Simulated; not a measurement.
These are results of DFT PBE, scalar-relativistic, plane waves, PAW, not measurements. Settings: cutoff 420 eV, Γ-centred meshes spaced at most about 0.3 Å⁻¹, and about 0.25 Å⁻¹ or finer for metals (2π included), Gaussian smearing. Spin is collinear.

All energies are static (0 K, no zero-point motion).

Two relaxed structures of Ti₂VO₆:

A. (parallel moments up to 0.5 μB) Space group C222 (No. 21), orthorhombic, a = 5.738 Å, b = 9.831 Å, c = 6.279 Å. Ti is surrounded by 4 O at 1.82–1.83 Å; V is surrounded by 4 O at 1.76 Å; O on a site of symmetry 2 has 2 Ti at 1.82 Å; O on a site of symmetry 1 has 1 V at 1.76 Å and 1 Ti at 1.83 Å.

B. (parallel moments up to 0.8 μB) Space group C2/m (No. 12), monoclinic, a = 14.257 Å, b = 2.932 Å, c = 4.740 Å, β = 91.7°. Around Ti lie 6 O at 1.94–2.00 Å and 4 Ti at 2.93–3.02 Å; V has 6 O at 1.94–1.96 Å; around O on its first site lie 2 V at 1.94 Å and 1 Ti at 2.00 Å; around O on its second site lie 3 Ti at 1.94–2.00 Å; O on its third site has 1 V at 1.96 Å and 2 Ti at 1.97 Å.

**Question.** Which would you expect to be lower, and how large is the difference?

**Answer.** A is lower, by 27 meV/atom. A has space group C222 (No. 21), 19.7 Å³/atom and no gap on its mesh; B has space group C2/m (No. 12), 11.0 Å³/atom and no gap. Counting O atoms around Ti and V (those within 1.25 times the shortest such distance or 1.15 times the sum of covalent radii, 1.27 where that leaves under three), A has Ti 4, V 4 and B has Ti 6, V 6. The lower one is the more open, so pressure narrows the difference. Both come from invented guesses. Shaken at random and relaxed again, A came back.

The k mesh leaves some 4 meV/atom of noise in the energy of each metallic cell. In such compounds of Ti and V a zero gap at this level may well be an artefact, since no Hubbard U is applied. The magnetic state reached may not be the lowest. Cells without such a test can be saddle points. Some structure types and database cells were kept out of the candidates from the start, so a known form may be missing.
